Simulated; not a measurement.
# Sr3SnO: the cell at several levels of theory

An exercise on one series of results from a longer session: the logs are not shown, and one member is left open.

Code: an electronic-structure code. PAW datasets, plane waves, zero pressure. No spin polarisation and no zero-point or thermal motion; the cell was built from a prototype and may be hypothetical.

**The structure to begin with**

It is cubic, Pm-3m (No. 221); conventional cell a = 4.953 Å, 24.30 Å³ an atom. Sn has 12 Sr at 3.50 Å; O has 6 Sr at 2.48 Å; Sr has 2 O at 2.48 Å and 4 Sn at 3.50 Å.

Structure file:

```cif
data_structure
_symmetry_space_group_name_H-M 'Pm-3m'
_symmetry_Int_Tables_number 221
_cell_length_a 4.9527
_cell_length_b 4.9527
_cell_length_c 4.9527
_cell_angle_alpha 90.000
_cell_angle_beta 90.000
_cell_angle_gamma 90.000
_cell_volume 121.48
loop_
_atom_site_label
_atom_site_type_symbol
_atom_site_symmetry_multiplicity
_atom_site_Wyckoff_symbol
_atom_site_fract_x
_atom_site_fract_y
_atom_site_fract_z
_atom_site_occupancy
Sn1 Sn 1 a 0.00000 0.00000 0.00000 1
O1 O 1 b 0.50000 0.50000 0.50000 1
Sr1 Sr 3 c 0.50000 0.50000 0.00000 1
```

The first run:

Input file input.yaml:

```yaml
crystal:
  lattice:
    - [4.95265122, 0.0, 0.0]
    - [0.0, 4.95265122, 0.0]
    - [0.0, 0.0, 4.95265122]
  atoms:
    - { symbol: Sn, position: [0.0, 0.0, 0.0] }
    - { symbol: O, position: [0.5, 0.5, 0.5] }
    - { symbol: Sr, position: [0.5, 0.5, 0.0] }
    - { symbol: Sr, position: [0.5, 0.0, 0.5] }
    - { symbol: Sr, position: [0.0, 0.5, 0.5] }
kpoints:
  mp_grid: { grid: [6, 6, 6] }
hamiltonian:
  xc: pbe
scf:
  occupations: { method: fermi_dirac, width: 0.02 }
relax:
  f_tol: 0.005
  cell: {}
output:
  write_density: true
  write_potential: true
  elf: true
  volumetric_format: npy
```

Run with:

```bash
$ dft run input.yaml --threads 4 --pin off --max-ram 7372MiB --backend cpu --events-out ev --progress --plain --runs-dir out
```

Steps of the session up to this table: Relaxing with PBE; Relaxing with r2SCAN; Relaxing with PBEsol; LDA: cell and atoms.

One of the session's tables, all rows but one given; the rest of the session is left out.

```
 level  a (Å)  volume (Å³/atom)
   PBE  5.173            27.682
r2SCAN  5.147            27.271
PBEsol  5.092            26.400
   LDA      ?                 ?
```

Q: Estimate the row for LDA from the others.

The run gave: a (Å): 5.024; volume (Å³/atom): 25.355. In the column «a (Å)» it is the lowest.

The first relaxation changed the volume by +13.9 % from the start. LDA gives the smallest cell and PBE the largest; they differ by 9.2 % in volume, a mean of 3.0 % in length. The meshes differ: PBE 6×6×6, r2SCAN 4×4×4, PBEsol 4×4×4, LDA 4×4×4.

Wall times with 5 atoms in the input: PBEsol relaxation, 3 s; LDA relaxation, 3.7 s; r2SCAN relaxation, 5.7 s; PBE relaxation, 7.1 s. They ran on 4 threads of AMD EPYC 7R43 (Zen 3). This isn't a like-for-like benchmark. The hosts were shared, so the times are rough. The program was a development build.
